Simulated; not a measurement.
Computed with DFT PBE, scalar-relativistic, plane waves, PAW. Settings: cutoff 420 eV, Γ-centred meshes spaced at most about 0.3 Å⁻¹, and about 0.25 Å⁻¹ or finer for metals (2π included), Gaussian smearing. No spin polarisation.

Each guess is relaxed in cell and atoms at zero pressure, on a coarse mesh first where it starts far from rest and then on a converged one. The steps can't lower the symmetry of the start, but it can rise. Energies are static (0 K, no zero-point motion).

Two unrelaxed guesses for TaO₅:

A.

```xyz
6
Lattice="4.0115 0.0000 0.0000 -2.0057 3.4740 0.0000 0.0000 0.0000 4.8845" Properties=species:S:1:pos:R:3 pbc="T T T"
Ta    0.0000    0.0000    0.0000
O     0.0000    0.0000    1.7515
O     0.0000    0.0000    3.1330
O     2.4934    0.0000    2.4423
O    -1.2467    2.1593    2.4423
O     0.7591    1.3147    2.4423
```

B.

```xyz
6
Lattice="4.4155 0.0000 0.0000 -2.2078 3.8239 0.0000 0.0000 0.0000 3.6204" Properties=species:S:1:pos:R:3 pbc="T T T"
Ta    0.0000    0.0000    0.0000
O     2.2078    0.0000    1.8102
O     1.1039    1.9120    1.8102
O    -1.1039    1.9120    1.8102
O     0.0000    2.5493    0.0000
O     2.2078    1.2746    0.0000
```

Question: Where do they end, and which end is lower?

Answer: B ends lower, by 0.83 eV/atom. A: P-62m at 11.3 Å³/atom → P6/mmm at 15.6 Å³/atom; B: P6/mmm at 10.2 Å³/atom → P6/mmm at 10.2 Å³/atom. Counting O atoms around Ta (those within 1.25 times the shortest such distance or 1.15 times the sum of covalent radii, 1.27 where that leaves under three), the end of A has Ta 2 and the end of B has Ta 6. End of A. Conventional cell: a = 3.495 Å, c = 8.859 Å. Around Ta lie 2 O at 1.81 Å; O on a site of symmetry 6mm is surrounded by 1 Ta at 1.81 Å; O on a site of symmetry mmm has 4 O at 1.75 Å. End of B. Conventional cell: a = 3.664 Å, c = 5.246 Å. Ta is surrounded by 6 O at 2.12 Å; around O on a site of symmetry mmm lie 4 O at 1.83 Å; O on a site of symmetry -6m2 has 3 O at 2.12 Å and 3 Ta at 2.12 Å.

Ends held by symmetry can be saddle points. Neither end is the lowest form computed: that has space group P-6m2 (No. 187) and lies 23 meV/atom below the better end. No dispersion correction is applied, so the spacing and binding between layers, chains or molecules are poorly described (P6/mmm at 10.2 Å³/atom, P6/mmm at 15.6 Å³/atom), and this can change margins and order among such cells. These runs have no spin–orbit coupling, which can matter for Ta. In P6/mmm at 10.2 Å³/atom, P6/mmm at 15.6 Å³/atom an odd number of electrons in the primitive cell allows no gap without spin; a larger cell or a magnetic state could open one. A magnetic state wasn't ruled out in cells without spin, among them P6/mmm at 10.2 Å³/atom, P6/mmm at 15.6 Å³/atom. Some candidate types were left out of the draw beforehand, so a known form may be missing.
